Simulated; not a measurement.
# GdIn3 in the AuCu3-type structure

Level of theory: DFT, PBE+U (U_eff = 6 eV on Gd 4f), scalar-relativistic, collinear spin; plane waves to 420 eV with PAW datasets, 6×6×3 k-mesh, Gaussian smearing of 0.05 eV. The datasets are the program's generated set soft_2.

```yaml
crystal:
  lattice:
    - [4.67213, 0.00000, 0.00000]
    - [0.00000, 4.67213, 4.67213]
    - [0.00000, 0.00000, 9.34425]
  atoms:
    - { symbol: Gd, position: [0.00000, 0.00000, 0.00000] }
    - { symbol: In, position: [0.00000, 0.50000, 0.00000] }
    - { symbol: In, position: [0.50000, 0.50000, 0.75000] }
    - { symbol: In, position: [0.50000, 0.00000, 0.25000] }
    - { symbol: Gd, position: [0.00000, 0.00000, 0.50000] }
    - { symbol: In, position: [0.00000, 0.50000, 0.50000] }
    - { symbol: In, position: [0.50000, 0.50000, 0.25000] }
    - { symbol: In, position: [0.50000, 0.00000, 0.75000] }
```

The cell came from substitution into a structure type; no database entry of this phase was matched, which doesn't show that none exists.

Magnetic state: antiferromagnetic, site spin moments Gd 7.19, -7.19 μB.

The run above is the reference. The same cell was run again with other input settings; several of them aren't fit for production, so the rows show the settings' effect and aren't properties of the material.

```tsv
keys changed	outcome	ΔE (meV/atom)	P (GPa)	gap on the mesh (eV)	cell moment (μB)	largest force component (eV/Å)	SCF iterations	rough core-seconds	new warnings
none (reference)	converged	0.0	0.0	metal	0.00	0.000	–	–	–
scf.initial_density.chi_scale: 0.1; scf.occupations.method: "gaussian" → "fermi_dirac"; scf.occupations.width: 0.05 → 0.2	converged	0.6	0.4	metal	0.00	0.000	10	60	–
accuracy: "high"; hamiltonian.xc: "pbe" → "rpbe"	converged	–	2.0	metal	0.00	0.000	13	60	–
```

ΔE is the energy with the smearing extrapolated to zero. It is left out where the change alters the Hamiltonian or the spin treatment. The varied runs start from atomic densities (corrected by the program's trained start where that serves), with the default search for lower states unless a row changes it, while the reference went on from a saved state, so a magnet may end in another state whatever the setting.

Task: What happens with these changes: kpoints.mp_grid.grid: [6, 6, 3] → [8, 8, 4]; scf.algorithm: "density_mixing"; scf.mixing.preconditioner: "resta"?

Result: outcome converged, ΔE (meV/atom) 3.3, P (GPa) 0.2, gap on the mesh (eV) metal, cell moment (μB) 0.00, largest force component (eV/Å) 0.000, SCF iterations 11, rough core-seconds 100.

Task: What happens with these changes: hamiltonian.hubbard: {"sites": [{"species": "Gd", "l": "f", "u_eff": 6.0}]} → {"sites": [{"species": "Gd", "l": "f", "u_eff": 5.0}], "double_counting": "fll"}?

Result: outcome converged, P (GPa) -0.1, gap on the mesh (eV) metal, cell moment (μB) 0.00, largest force component (eV/Å) 0.000, SCF iterations 10, rough core-seconds 50.

3 further runs (cut off, refused for memory, with changed atoms or starts, or in doubt) are left out.

Of the reference: For elements this heavy, spin–orbit coupling would shift levels and gaps; it isn't included here. The run wasn't fully tested for a lower electronic state. Site moments are of spin, integrated over atomic spheres.

Hardware for the timed runs behind this: 2 threads of Arm Neoverse V2. The hosts were shared, and the program was a development build.
